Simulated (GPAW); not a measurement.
Crystal: CdO.

```
Cd O
1.0
     0.00000    2.10550    2.10550
     2.10550    0.00000    2.10550
     2.10550    2.10550    0.00000
Cd O
1 1
Cartesian
  0.0000 0.0000 0.0000
  2.1055 2.1055 2.1055
```

The cell was built by a generator and isn't the measured one.

Base run:

| Item | Value |
| --- | --- |
| Program | GPAW 26.7.0 |
| Functional | PBE |
| Potentials or basis | GPAW PAW data sets (gpaw-data 1.2.1) |
| Cutoff | 600 eV |
| Basis | pw |
| k mesh | 8 × 8 × 8 |
| Occupations | fermi-dirac, width 0.05 eV |
| Spin | no spin polarisation |

Its results: band gap on the k mesh 0.25 eV, indirect (least direct gap 3.54 eV); pressure 108.6 GPa.

Question: The run is repeated on the same cell with these changes: functional from PBE to r2SCAN. What comes out?

Answer: Band gap on the k mesh 0.79 eV, indirect (least direct gap 4.19 eV); pressure 105.0 GPa.

r2SCAN gives the wider gap, since meta-GGAs in the generalised Kohn-Sham scheme recover part of the derivative discontinuity.

Caveats: the cutoff is short for stress and forces, so pressures can be off by a GPa or more; the pressure on the cell as given is tens of GPa; the PAW data sets were made with another functional, which shifts forces and pressure a little (some runs).

Wall time of the runs with 2 atoms in the input: PBE band structure, 35 s; r2SCAN band structure, 97 s. They ran on one thread of AMD EPYC 7R43 (Zen 3). The times give a sense of scale, and aren't a controlled comparison. The hosts were shared with other jobs, which can slow a run.
